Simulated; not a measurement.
The cell below belongs to a search over invented structures; it isn't taken from experiment.

Input and command of a plane-wave DFT calculation:

```yaml
crystal:
  lattice:
    - [2.9102996418, 1.6802622816, 5.3628249645]
    - [-2.9102996418, 1.6802622816, 5.3628249645]
    - [0.0, -3.3605245632, 5.3628249645]
  atoms:
    - { symbol: Cd, position: [0.1849868764, 0.1849868764, 0.1849868764] }
    - { symbol: Cd, position: [0.8150131236, 0.8150131236, 0.8150131236] }
    - { symbol: Se, position: [0.5, 0.5, 0.0] }
    - { symbol: Se, position: [0.0, 0.5, 0.5] }
    - { symbol: Se, position: [0.5, 0.0, 0.5] }
    - { symbol: Se, position: [0.5, 0.5, 0.5] }
basis:
  ecutwfc: 420
kpoints:
  mp_grid: { grid: [6, 6, 6] }
hamiltonian:
  xc: pbe
scf:
  occupations: { method: gaussian, width: 0.1 }
  lower_state_search: "off"
output:
  forces: true
  stress: true
  eigenvalues: true
relax:
  adjacent_minimum: "off"
  f_tol: 0.04
  max_steps: 70
  cell: { stress_tol: 0.4 }
```

```bash
dft run input.yaml --threads 1 --pin off --max-ram 2560MiB --backend cpu --events-out ev --progress --plain --runs-dir out
```

Processor: Intel(R) Xeon(R) Processor @ 2.50GHz (Skylake/Cascade Lake), 1 thread, on a host shared with other jobs.

Task: How long does it run, and how much memory does it take?

Result: About 12 min, peak memory 0.67 GiB. It solves 63 bands at 32 k points (after reduction by symmetry) with about 3307 plane waves (on the last cell), in 95 SCF iterations over 14 ionic steps.
